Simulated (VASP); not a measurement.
# ZnSe: on-the-fly training of a machine-learned force field

ZnSe, P4/nmm (no. 129), 16 atoms in the cell. PBE with D3(BJ), machine-learned force field (on-the-fly training); PAW potentials Se, Zn (PBE set).

Atoms in the training cell: 16; Temperature the field is meant for (K): 500; Ensemble of the training: NVT, Langevin, temperature ramp.

## Input

INCAR:
```
  PREC = Normal
  ENCUT = 360
  EDIFF = 1E-6
  ISMEAR = 0
  SIGMA = 0.05
  ALGO = Normal
  LREAL = Auto
  LASPH = True
  NELM = 80
  NELMIN = 4
  LWAVE = False
  LCHARG = False
  GGA = PE
  IVDW = 12
  KPAR = 4
  NCORE = 2
  IBRION = 0
  NSW = 3000
  POTIM = 3
  TEBEG = 250
  TEEND = 650
  ISYM = 0
  MDALGO = 3
  LANGEVIN_GAMMA = 10 10
  ISIF = 2
  RANDOM_SEED = 714908 0 0
  ML_LMLFF = True
  ML_MODE = train
  NWRITE = 0
  ML_MCONF = 600
  ML_MB = 1200
```

KPOINTS:
```
k-points
0
Monkhorst-Pack
  2 2 2
```

POSCAR:
```
ZnSe
1.0
   -4.107702000000      4.107702000000      6.070350000000
    4.107702000000      4.107702000000      6.070350000000
    0.000000000000      8.215404000000      0.000000000000
Se Zn
8 8
Direct
    0.131489372074      0.619775794625      0.614695154673
    0.124331514771      0.630472835218      0.130894774486
    0.634596521112      0.126524163567      0.613708129263
    0.608825424088      0.132704221181      0.131227304174
    0.131141205654      0.117144106467      0.137542849040
    0.130041667103      0.104740880788      0.631997463167
    0.624210679943      0.615018853066      0.126821154432
    0.616185480033      0.624268517269      0.629312262192
    0.738888359222      0.244871818975      0.264180637608
    0.751019248338      0.247269266576      0.743692997855
    0.259229847593      0.740395685620      0.250338342657
    0.250264692024      0.745819319634      0.744304616405
    0.009081264134     -0.006859457492     -0.011008471934
    0.011643389998     -0.004560559625      0.505005671003
    0.509146018121      0.479964494839      0.007432196866
    0.489931643226      0.490414500358      0.510145588076
```

Commands:
```
cat potpaw_PBE.64/Se/POTCAR potpaw_PBE.64/Zn/POTCAR > POTCAR
# POSCAR: the crystal's sites, moved at random by about 0.06 A along each axis
mpirun -np 8 vasp_std > vasp.out
cp ML_ABN ../ML_AB.train
```

## Result

- MD steps with a DFT calculation: 141
- MD steps: 3000
- Force error on the training data while learning (meV/Å): 12.7
- Energy error on the training data while learning (meV/atom): 0.249
- Last threshold of the force error (eV/Å): 0.0131

Errors on the training data as learning went on:

| MD step | Energy (meV/atom) | Forces (meV/Å) | Stress (kbar) |
|---|---|---|---|
| 1 | 0.590 | 75.9 | 23.37 |
| 5 | 0.188 | 38.0 | 0.07 |
| 8 | 0.118 | 19.1 | 0.06 |
| 12 | 0.093 | 15.3 | 0.08 |
| 79 | 0.054 | 8.5 | 0.15 |
| 688 | 0.126 | 9.1 | 0.20 |
| 1098 | 0.139 | 9.4 | 0.21 |
| 1390 | 0.150 | 10.3 | 0.20 |
| 1723 | 0.159 | 10.8 | 0.22 |
| 1996 | 0.215 | 11.5 | 0.24 |
| 2027 | 0.213 | 11.9 | 0.24 |
| 2135 | 0.222 | 12.3 | 0.25 |
| 2487 | 0.233 | 12.6 | 0.26 |
| 3000 | 0.249 | 12.7 | 0.27 |

DFT calculations in each fifth of the run: 35, 20, 32, 34, 20.

ML_LOGFILE:
```
ML_LOGFILE 0.2.5

* MEMORY INFORMATION ********************

Estimated memory consumption for ML force field generation (MB):

Persistent allocations for force field  :    139.8
|
|-- CMAT for basis  :     25.3
|-- SINV for basis  :      6.3
|-- FMAT for basis  :     84.5
|-- DESC for basis  :      3.0
|-- DESC product matrix  :      3.2

Persistent allocations for ab initio data     :      1.0
|
|-- Ab initio data  :      0.9
|-- Ab initio data (new)  :      0.0

Temporary allocations for sparsification  :     44.0
|
|-- SVD matrices  :     43.9

Other temporary allocations  :     17.3
|
|-- Descriptors  :      3.2
|-- Regression  :     10.7
|-- Prediction  :      3.4

Total memory consumption  :    208.2

********************

* MACHINE LEARNING SETTINGS ********************

General settings
------------------------------------------------------------
Machine learning operation mode in strings (supertag)  :         train (I) ML_MODE
Machine learning operation mode  :             0     ML_ISTART
Machine learning force field type  :        kernel     ML_TYPE
Controls the verbosity of the output at each MD step when machine learning is used  :             1     ML_OUTPUT_MODE
[... 436 lines left out ...]

Program part                                         system clock (sec)       cpu time (sec)
---------------------------------------------------|--------------------|-------------------
Setup (file I/O, parameters,...)                   |              0.246 |              0.182
Descriptor and design matrix                       |              9.735 |              8.932
Sparsification of configurations                   |              2.353 |              2.143
Regression                                         |              3.372 |              3.087
Prediction                                         |             27.120 |             24.309
---------------------------------------------------|--------------------|-------------------
TOTAL                                              |             42.826 |             38.653

********************
```

Limits: this is another structure than the stable one of the compound; these errors are on the data that the field was fitted to, not on fresh structures.

VASP 6.6.1 took 3805 s on 8 cores (Intel Xeon 6975P-C (Granite Rapids)), a shared host.
